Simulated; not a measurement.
**ScS (rocksalt): exact exchange against the cheap answer**

How far do hybrid functionals move ScS (rocksalt) from its cheap description, and at what price?

Program: an electronic-structure code. Level of theory: DFT at several levels, plane waves, PAW. These are calculated values, not measurements.

1 further run of the same task is left out (it didn't finish). Runs told in other sessions of the task aren't counted.

## 1. The system as given

Symmetry: Fm-3m, No. 225, cubic system. The conventional cell has a = 5.166 Å, b = 5.166 Å, c = 5.166 Å, α = 90.00°, β = 90.00°, γ = 90.00°. Around Sc (site symmetry m-3m) lie 6 S at 2.58 Å. Around S (site symmetry m-3m) lie 6 Sc at 2.58 Å.

As a file:

```xyz
2
Lattice="0.0000 2.5830 2.5830 2.5830 0.0000 2.5830 2.5830 2.5830 0.0000" Properties=species:S:1:pos:R:3 pbc="T T T"
Sc    2.5830    2.5830    2.5830
S     0.0000    0.0000    0.0000
```

An earlier run on this cell at PBE gave 3.24 GPa at 17.233 Å³/atom (8×8×8 mesh), metallic. The cell is compressed at this level.

All runs below keep this geometry.

Levels to run, all on a 6×6×6 mesh: PBE; HSE06 form (fraction 0.15, screening 0.3 Å⁻¹); ωPBEh; HSE06 form (fraction 0.15, screening 0.5 Å⁻¹). Hardware: 4 threads of Arm Neoverse V1, shared host.

## 2. PBE

Contents of input.yaml:

```yaml
crystal:
  lattice:
    - [0.0, 2.5830005352, 2.5830005352]
    - [2.5830005352, 0.0, 2.5830005352]
    - [2.5830005352, 2.5830005352, 0.0]
  atoms:
    - { symbol: Sc, position: [0.5, 0.5, 0.5] }
    - { symbol: S, position: [0.0, 0.0, 0.0] }
basis:
  ecutwfc: 420
  ecutrho_ratio: 4
kpoints:
  mp_grid: { grid: [6, 6, 6] }
hamiltonian:
  xc: pbe
scf:
  occupations: { method: gaussian, width: 0.05 }
output:
  forces: true
  stress: true
  eigenvalues: true
  populations: true
  write_density: true
  write_potential: true
  elf: true
  volumetric_format: npy
```

Run with:

```bash
dft run input.yaml --threads 4 --pin off --max-ram 8192MiB --backend cpu --events-out ev --progress --plain --runs-dir out
```

What it wrote, cut to the lines that bear on the results:

```text
Warning: RAYON_NUM_THREADS=4 ignored (pool sized by the plan → 4); use --threads N
[...]
Pseudopotentials: kind: paw
Pseudopotential: Sc, paw, valence charge 11, recommended cutoff 420 eV (normal), Sc.paw
Pseudopotential: S, paw, valence charge 6, recommended cutoff 420 eV (normal), S.paw
Functional definition: PBE
[...]
Crystal: 2 atoms, lattice volume = 34.467 Å³
Basis set: ecut = 420 eV, 645 PW (Γ), exchange–correlation on 50×50×50 points (8 copies of the dense FFT grid, shifted against one another)
Bands: 13, of which v1, the nominal top of the filled ones, is band 9 counted from 1 (8 counted from 0)
Symmetry: 48 space group operations
Space group: Fm-3m (ITA 225), of the structure as read, at distance tolerance 3.3e-5 Å
[...]
Entropy (-TS):   -0.002139 eV (-1.070 meV/atom)
Fermi energy:    12.559549 eV
[...]
--- Forces (eV/Å), atoms counted from 1 ---
  atom   1  Sc     0.00000000    -0.00000000     0.00000000
  atom   2  S     -0.00000000    -0.00000000    -0.00000000
[...]
--- Stress (GPa, compression-positive) ---
        3.136861      -0.000000       0.000000
       -0.000000       3.136861      -0.000000
       -0.000000       0.000000       3.136861
  P = ⅓ Tr σ = 3.1369 GPa (31.369 kbar)
--- Band table (eV; the first three rows and the last of 16) ---
  k-point 0: bands = ["-37.8227", "-16.4307", "-16.4307", "-16.4307", "-3.1139", "9.4996", "9.4996", "9.4996", "12.1658", "12.1658", "12.1658", "12.6695", "12.6695", "15.1600", "21.1373", "22.7678", "22.7678"]
[...]
--- Löwdin populations: 2 sites ---
  site symbol       q [e]
     0     Sc     10.4895
     1      S      6.3996
  spilling = 0.006525 (of n_electrons = 17.000000)
```

Run time: 0.47 s. Hardware: 4 threads of Arm Neoverse V1, shared host; peak memory 0.29 GiB.

Read off: volume 17.233 Å³/atom, pressure 3.14 GPa, no gap.

The maps below are laid out on this run's own conventional cell (a, b, c = 5.166, 5.166, 5.166 Å).

Density in a lattice plane of the grid's cell (edges 5.17 and 5.17 Å, at 0.000 of the third edge), which holds Sc and S.

Ten even steps from ' ' (-0.04 e/Å³) to '@' (7.39 e/Å³):
```
  ........      ..::**%%@@%%**::..      ........
........          ..--++++++--..          ......
......              ..........              ....
                                                
                                                
                                                
......              ..........              ....
++++--..          ..............          ..--++
@@%%**::..      ........  ........      ..::**%%
@@@@##--..      ......      ......      ..--##@@
@@%%**::..      ........  ........      ..::**%%
++++--..          ..............          ..--++
......              ..........              ....
                                                
                                                
                                                
......              ..........              ....
........          ..--++++++--..          ......
  ........      ..::**%%@@%%**::..      ........
    ......      ..--##@@@@@@##--..      ......  
```
Columns run along the first of these edges and rows up along the second, over one cell in 24 and 20 even steps from the bottom left corner. Atoms in the plane (fractional): Sc at (0.00, 0.50), Sc at (0.50, 0.00), S at (0.00, 0.00), S at (0.50, 0.50).

ELF in the same plane.

Ten even steps from '0' (0.02) to '9' (0.84):
```
137998313785358731389973
789997312588888521379998
999986310245654201368999
888764210011111001246788
333322122333333322122333
111001246788888764210011
654201368999999986310245
888521379998789997312588
358731389973137998313785
027841389950005998314872
358731389973137998313785
888521379998789997312588
654201368999999986310245
111001246788888764210011
333322122333333322122333
888764210011111001246788
999986310245654201368999
789997312588888521379998
137998313785358731389973
005998314872027841389950
```
Columns run along the first of these edges and rows up along the second, over one cell in 24 and 20 even steps from the bottom left corner. Atoms in the plane (fractional): Sc at (0.00, 0.50), Sc at (0.50, 0.00), S at (0.00, 0.00), S at (0.50, 0.50).

Both are smooth fields of the valence electrons: close to the nuclei they are not physical.

Maxima of ELF outside the ion cores: 0.85 in the shell around S, 0.8 Å from S.

## 3. HSE06 form (fraction 0.15, screening 0.3 Å⁻¹)

Changes to input.yaml since step 2:

```diff
@@ -14,5 +14,6 @@
 hamiltonian:
-  xc: pbe
+  xc: { preset: hse06, exx: { coeff: 0.15, omega: 0.3 } }
 scf:
   occupations: { method: gaussian, width: 0.05 }
+  n_extra_bands: 13
 output:
@@ -22,2 +23,3 @@
   populations: true
+  dos: { projected: true, de: 0.02 }
   write_density: true
```

Run with:

```bash
dft run input.yaml --threads 4 --pin off --max-ram 8192MiB --backend cpu --events-out ev --progress --plain --runs-dir out
```

What it wrote:

```text
Warning: output.stress: scf.convergence.dr2_threshold = 1e-7 eV (the SCF's general default) is looser than the 2e-10 eV advised for a printed stress (1e-10 eV for each atom of the cell: 2). What an SCF threshold leaves in a stress goes as its square root, and in the free energy as the threshold itself, and one threshold admits the most on a small cell: of the crystals measured, under no hybrid functional and no lock of the moments, on runs that ended without the residual-converged pass, on stresses that held no estimate of that error, the worst erred by over 100 MPa in a component at 1e-7 eV an atom and by under 5 at 1e-10. Set scf.convergence.dr2_threshold to 2e-10 eV or tighter. The threshold is an SCF's pass mark: one that does not reach it within its budget of iterations ends unconverged, or closes short of it on a stop that the run arms, and scf.convergence.dr2_threshold's page says what that costs each kind of run
Warning: output.stress: scf.exx.energy_threshold = 1e-6 eV is looser than the 2e-8 eV advised for a stress under a hybrid functional (1e-8 eV for each atom of the cell: 2). Every SCF of the exchange loop can meet its threshold on dr2 while the loop round them stops early: no threshold on dr2 bounds what that leaves in the stress. Set scf.exx.energy_threshold to 2e-8 eV or tighter. The threshold is the loop's pass mark: a loop that does not reach it within its budget of cycles ends unconverged, and scf.exx.energy_threshold's page has the law
Warning: RAYON_NUM_THREADS=4 ignored (pool sized by the plan → 4); use --threads N
scf.n_extra_bands = 13 over 9 filled bands (N_el = 17.0): the run solves 22 bands
Engine: dft, aarch64-unknown-linux-gnu
[... 3 set-up lines as earlier in the session ...]
Functional definition: unnamed
  parameter a_1 = 0.15
  parameter omega_1 = 0.3/angstrom
  exchange = pbe_x + (-a_1)*pbe_x_sr(omega_1) + a_1*exact_x_sr(omega_1)
  correlation = pbe_c
Crystal: 2 atoms, lattice volume = 34.467 Å³
Basis set: ecut = 420 eV, 645 PW (Γ), exchange–correlation on 50×50×50 points (8 copies of the dense FFT grid, shifted against one another)
Bands: 22, of which v1, the nominal top of the filled ones, is band 9 counted from 1 (8 counted from 0)
[... 2 set-up lines as earlier in the session ...]
k-points: 16 of 216
Non-local potential: Sc, projectors of the file, l = 0: 3, l = 1: 2, l = 2: 3, l = 3: 1
Non-local potential: S, projectors of the file, l = 0: 2, l = 1: 2, l = 2: 2
PAW form: soft (Blöchl's): semilocal exchange-correlation on the pseudo side does not see the compensation charge
PAW frozen core: Sc, regenerated for the run's functional, and the local potential with it (the file was generated under x = pbe(κ = 0.804, μ = 0.2195149727645171), c = pbe(β = 0.06672455060314922))
PAW frozen core: S, regenerated for the run's functional, and the local potential with it (the file was generated under x = pbe(κ = 0.804, μ = 0.2195149727645171), c = pbe(β = 0.06672455060314922))
PAW one-centre angular grid: Sc, 590 points (default); XC on 64 Gauss nodes
PAW one-centre angular grid: S, 110 points (default); XC on 64 Gauss nodes
Initial density: superposition of atomic densities (neutral atoms: chi_scale 0, normalization atom), corrected by the library's trained network
Initial wavefunctions: pseudopotential atomic-orbital guess
Functional: x = pbe(κ = 0.804, μ = 0.2195149727645171), c = pbe(β = 0.06672455060314922), warm-up for x = pbe(κ = 0.804, μ = 0.2195149727645171) + 0.15 (exact − pbe) at short range (hse, ω = 0.3 Å⁻¹), c = pbe(β = 0.06672455060314922)
SCF iter   1: F=—  HF=-3041.650776 eV  |F-HF|=—  |Δ(HF+E_count)|=         —  Δρ=7.16e-4  dr2=9.92e-5  ethr=1.77e-3  ⟨swp⟩=8.1  Hψ=1608  notcnv=0
preconditioner: auto → none  [insulator: Δε(μ)=0.257 eV  Ē_g=15.191 eV  σ=0.050 eV  W_gap=0.51  n_scr=8 (ndim 8)  ℏωp=19.0 eV  f_vac=0.000  D(μ)=1.72/eV (n_scr^D=14)]
SCF iter   2: F=—  HF=-3041.650323 eV  |F-HF|=—  |Δ(HF+E_count)|=   4.52e-4  Δρ=3.55e-4  dr2=1.88e-5  ethr=5.84e-7  ⟨swp⟩=3.9  Hψ=755  notcnv=0  defer=8
iter 3 solved again at ethr=1.32e-9 eV; its pass at ethr=1.10e-7 eV (dr2=2.25e-7 eV) is discarded
SCF iter   3: F=—  HF=-3041.650379 eV  |F-HF|=—  |Δ(HF+E_count)|=   5.55e-5  Δρ=4.11e-5  dr2=2.19e-7  ethr=1.32e-9  ⟨swp⟩=2.8  Hψ=1118  notcnv=0  defer=1
SCF iter   4: F=—  HF=-3041.650380 eV  |F-HF|=—  |Δ(HF+E_count)|=   1.19e-6  Δρ=4.90e-6  dr2=4.26e-9  ethr=1.29e-9  ⟨swp⟩=3.1  Hψ=577  notcnv=0  defer=1
SCF iter   5: F=-3041.650380 eV  HF=-3041.650380 eV  |F-HF|=1.64e-11  |Δ(HF+E_count)|=   4.48e-9  Δρ=4.11e-7  dr2=4.85e-11  ethr=2.51e-11  ⟨swp⟩=3.2  Hψ=562  notcnv=0
SCF 1 converged in 5 iterations: F = -3041.650380 eV  dr2 = 4.85e-11
Initial density: handed on by an earlier stage of this run
Initial wavefunctions: those handed on with the density
Functional: x = pbe(κ = 0.804, μ = 0.2195149727645171) + 0.15 (exact − pbe) at short range (hse, ω = 0.3 Å⁻¹), c = pbe(β = 0.06672455060314922)
Exchange kernel: α = 0.1500, screened, ω = 0.3000 Å⁻¹, Wigner–Seitz truncation, v(0) = 502.6417 eV·Å³, q-mesh 6×6×6, nearest image of the exchange supercell L = 21.92 Å, pair-density grid 15×15×15, without the augmentation charges, whose exchange is taken in its separable form by FFT convolution over the k-point mesh (sized by the pseudopotential files, 20×20×20 at the most), smooth part of the exact exchange by density-matrix convolution
Frozen-core exchange: fock
iter 1 solved again at ethr=2.41e-4 eV; its pass at ethr=1.00e-1 eV (dr2=4.10e-2 eV) is discarded
SCF iter   1: F=—  HF=-3042.153253 eV  |F-HF|=—  |Δ(HF+E_count)|=         —  Δρ=8.90e-3  dr2=4.57e-2  ethr=2.41e-4  ⟨swp⟩=3.7  Hψ=1538  notcnv=0
preconditioner: auto → none  [insulator: Δε(μ)=0.111 eV  Ē_g=16.176 eV  σ=0.050 eV  W_gap=0.73  n_scr=8 (ndim 8)  ℏωp=19.0 eV  f_vac=0.000  D(μ)=0.76/eV (n_scr^D=0)]
SCF iter   2: F=—  HF=-3042.140490 eV  |F-HF|=—  |Δ(HF+E_count)|=   1.28e-2  Δρ=3.92e-3  dr2=6.67e-3  ethr=2.41e-4  ⟨swp⟩=3.0  Hψ=893  notcnv=0
SCF iter   3: F=—  HF=-3042.139301 eV  |F-HF|=—  |Δ(HF+E_count)|=   1.19e-3  Δρ=1.06e-3  dr2=3.63e-4  ethr=3.89e-5  ⟨swp⟩=2.4  Hψ=678  notcnv=0  defer=3
SCF iter   4: F=—  HF=-3042.139180 eV  |F-HF|=—  |Δ(HF+E_count)|=   1.21e-4  Δρ=4.98e-4  dr2=8.21e-5  ethr=1.98e-6  ⟨swp⟩=2.1  Hψ=501  notcnv=0  defer=1
SCF iter   5: F=—  HF=-3042.139159 eV  |F-HF|=—  |Δ(HF+E_count)|=   2.14e-5  Δρ=5.91e-5  dr2=1.90e-5  ethr=3.30e-7  ⟨swp⟩=2.9  Hψ=518  notcnv=0  defer=1
SCF iter   6: F=—  HF=-3042.139308 eV  |F-HF|=—  |Δ(HF+E_count)|=   1.49e-4  Δρ=2.17e-4  dr2=2.75e-5  ethr=2.73e-9  ⟨swp⟩=4.2  Hψ=1064  notcnv=0  defer=1
SCF iter   7: F=-3042.139299 eV  HF=-3042.139299 eV  |F-HF|=1.72e-7  |Δ(HF+E_count)|=   8.74e-6  Δρ=9.09e-6  dr2=3.85e-7  ethr=2.73e-9  ⟨swp⟩=4.1  Hψ=695  notcnv=0  defer=1
SCF 2 stopped early in 7 iterations: F = -3042.139299 eV  dr2 = 3.85e-7
hybrid outer 1: dexx = +1.098e-3 eV, tail = 1.66e-6 eV
Exchange kernel: α = 0.1500, screened, ω = 0.3000 Å⁻¹, Wigner–Seitz truncation, v(0) = 502.6417 eV·Å³, q-mesh 6×6×6, nearest image of the exchange supercell L = 21.92 Å, pair-density grid 15×15×15, without the augmentation charges, whose exchange is taken in its separable form by FFT convolution over the k-point mesh (sized by the pseudopotential files, 20×20×20 at the most), smooth part of the exact exchange by density-matrix convolution
Frozen-core exchange: fock
SCF iter   1: F=—  HF=-3042.139264 eV  |F-HF|=—  |Δ(HF+E_count)|=         —  Δρ=1.46e-5  dr2=6.67e-8  ethr=4.87e-8  ⟨swp⟩=5.2  Hψ=980  notcnv=0
preconditioner: auto → none  [insulator: Δε(μ)=0.079 eV  Ē_g=16.084 eV  σ=0.050 eV  W_gap=0.64  n_scr=8 (ndim 8)  ℏωp=19.0 eV  f_vac=0.000  D(μ)=1.09/eV (n_scr^D=8)]
SCF iter   2: F=-3042.139264 eV  HF=-3042.139264 eV  |F-HF|=2.01e-9  |Δ(HF+E_count)|=   1.92e-9  Δρ=4.90e-6  dr2=3.28e-9  ethr=2.94e-10  ⟨swp⟩=3.0  Hψ=516  notcnv=0
SCF 3 converged in 2 iterations: F = -3042.139264 eV  dr2 = 3.28e-9
  Residual-converged pass: ⟨swp⟩=3.0  Hψ=613  notcnv=0  max |occ|·‖R‖ = 2.4e-6 eV (tolerance 2.4e-6 eV)  dr2=3.30e-9  dr2_onsite=5.80e-10  max |Δocc| = 1.1e-10
hybrid outer 2: dexx = +1.314e-8 eV, tail = 7.93e-9 eV, Δε = 4.10e-4 eV (about 2.95e-5 eV left of the loop's levels)
hybrid SCF converged: 2 outer / 9 inner (+5 warm-up), last move |dexx| = 1.31e-8 eV, tail = 7.93e-9 eV
Stability not checked: this state was not tested for a lower state beside it, because the functional holds exact exchange (a hybrid, or Hartree-Fock), whose exchange loop this test does not read (fock_operator; see scf.lower_state_search)
Free energy (F): -3042.139264 eV
Frozen-core exchange: fock
Harris-Foulkes:  -3042.139264 eV  (|F-HF|=2.01e-9)
Internal energy: -3042.137896 eV  (E = F + TS)
E sigma→0 (E₀):  -3042.138580 eV
Entropy (-TS):   -0.001368 eV (-0.684 meV/atom)
Fermi energy:    12.770432 eV
--- Per-component energies (eV) ---
  E_band       = -142.363185
  E_kinetic    = 373.692118
  E_local      = -853.401269  (includes V_loc(G=0)·N_el)
  E_nonlocal   = 109.185120
  E_hartree    = 292.921743
  E_xc         = -182.233673
  E_vxc        = -195.951283  (∫ρ·V_xc dr)
  E_exx        = -25.473129  (= α·E_x^exact, valence–valence)
  E_paw        = -1552.986423  (= ΣΔE_a)
  E_vpaw       = -110.784985  (= ΣTr[D̂ρ^β])
  E_aug_tail   = 0.000013  (compensation charges beyond the density's cutoff)
  E_ewald      = -1203.688703
  E_core_change = -0.153692  (= ΣΔE_core)
  E_smearing   = -0.001368  (= −TS)
  E_closure    = -0.000001  (closes the sum)
  Σ components = -3042.139264   (vs F -3042.139264, Δ=0.00e0)
--- Forces (eV/Å), atoms counted from 1 ---
  atom   1  Sc     0.00000000    -0.00000000    -0.00000000
  atom   2  S     -0.00000000     0.00000000     0.00000000
  max |Σ_I F_I| component: 2.57e-29 eV/Å
--- Stress (GPa, compression-positive) ---
        2.105256       0.000000       0.000000
       -0.000000       2.105256       0.000000
       -0.000000       0.000000       2.105256
  P = ⅓ Tr σ = 2.1053 GPa (21.053 kbar)
--- Band table (eV; the first three rows and the last of 16) ---
  k-point 0: bands = ["-40.3134", "-17.9840", "-17.9840", "-17.9840", "-4.1245", "9.2385", "9.2385", "9.2385", "12.3573", "12.3573", "12.3573", "12.9823", "12.9823", "15.4193", "21.3714", "23.4043", "23.4043", "23.4043", "27.0255", "27.0255", "28.7501", "28.7501"]
  k-point 1: bands = ["-40.3087", "-18.0392", "-17.9885", "-17.9885", "-3.8022", "7.6293", "8.4650", "8.4650", "12.7543", "12.8335", "12.8335", "14.1506", "14.1506", "16.7181", "20.9892", "22.7024", "22.7024", "24.0157", "25.2656", "25.2656", "29.2344", "31.3342"]
  k-point 2: bands = ["-40.2992", "-18.1473", "-17.9973", "-17.9973", "-3.0546", "5.4020", "7.4944", "7.4944", "13.4825", "13.9007", "13.9007", "16.2733", "16.2733", "16.9193", "20.4828", "20.4828", "21.5891", "24.5440", "24.5440", "26.3452", "30.7837", "32.0774"]
  k-point 15: bands = ["-40.2881", "-18.1303", "-18.0779", "-18.0569", "-2.7325", "5.8735", "6.8154", "6.9421", "12.1628", "14.6015", "14.6226", "15.2748", "15.4574", "18.2761", "20.8570", "20.8955", "23.0656", "25.4755", "26.3640", "26.7774", "29.2705", "32.6681"]
--- Löwdin populations: 2 sites ---
  site symbol       q [e]
     0     Sc     10.4375
     1      S      6.4394
  spilling = 0.007239 (of n_electrons = 17.000000)
```

Run time: 11 s. Hardware: 4 threads of Arm Neoverse V1, shared host; peak memory 1.1 GiB.

Result: volume 17.233 Å³/atom, pressure 2.11 GPa, metallic.

The density of states, summed over windows 1 eV wide (Fermi level at zero):

```
from  to  total  Sc 3d  S 3p  Sc 4s
  -7  -6   0.79   0.11  0.61   0.03
  -6  -5   2.94   0.58  2.28   0.02
  -5  -4   0.75   0.12  0.62   0.00
  -4  -3   0.03   0.00  0.03   0.00
  -3  -2   0.01   0.01  0.00   0.00
  -2  -1   0.23   0.20  0.02   0.00
  -1   0   0.70   0.59  0.05   0.01
   0   1   1.42   1.19  0.09   0.03
   1   2   2.64   2.32  0.12   0.05
   2   3   3.20   2.60  0.24   0.12
   3   4   1.75   0.98  0.20   0.09
   4   5   0.70   0.18  0.10   0.19
   5   6   1.34   0.24  0.15   0.30
```

Below -7 eV the file holds 1.5 more states, down to its end at -10 eV.

The projection uses the shells of the potentials' files: it has no valence p orbitals on Sc, so such weight is missing from the shares.

The maps below are laid out on this run's own conventional cell (a, b, c = 5.166, 5.166, 5.166 Å).

Density in a lattice plane of the grid's cell (edges 5.17 and 5.17 Å, at 0.000 of the third edge), which holds Sc and S.

Ten even steps from ' ' (-0.05 e/Å³) to '@' (7.35 e/Å³):
```
  ........      ..::**%%@@%%**::..      ........
........          ..--++++++--..          ......
......              ..........              ....
                                                
                                                
                                                
......              ..........              ....
++++--..          ..............          ..--++
@@%%**::..      ........  ........      ..::**%%
@@@@##--..      ......      ......      ..--##@@
@@%%**::..      ........  ........      ..::**%%
++++--..          ..............          ..--++
......              ..........              ....
                                                
                                                
                                                
......              ..........              ....
........          ..--++++++--..          ......
  ........      ..::**%%@@%%**::..      ........
    ......      ..--##@@@@@@##--..      ......  
```
Columns run along the first of these edges and rows up along the second, over one cell in 24 and 20 even steps from the bottom left corner. Atoms in the plane (fractional): Sc at (0.00, 0.50), Sc at (0.50, 0.00), S at (0.00, 0.00), S at (0.50, 0.50).

ELF in the same plane.

Ten even steps from '0' (0.02) to '9' (0.84):
```
137998313785358731389973
789997312588888521379998
999986310245654101368999
888764210011111001246788
333322122333333322122333
111001246788888764210011
654201368999999986310145
888521379998789997312588
358731389973137998313785
027841389950005998314872
358731389973137998313785
888521379998789997312588
654101368999999986310245
111001246788888764210011
333322122333333322122333
888764210011111001246788
999986310145654201368999
789997312588888521379998
137998313785358731389973
005998314872027841389950
```
Columns run along the first of these edges and rows up along the second, over one cell in 24 and 20 even steps from the bottom left corner. Atoms in the plane (fractional): Sc at (0.00, 0.50), Sc at (0.50, 0.00), S at (0.00, 0.00), S at (0.50, 0.50).

Both are smooth fields of the valence electrons: close to the nuclei they are not physical.

Maxima of ELF outside the ion cores: 0.85 in the shell around S, 0.8 Å from S.

(Continued in part 2 of 3.)
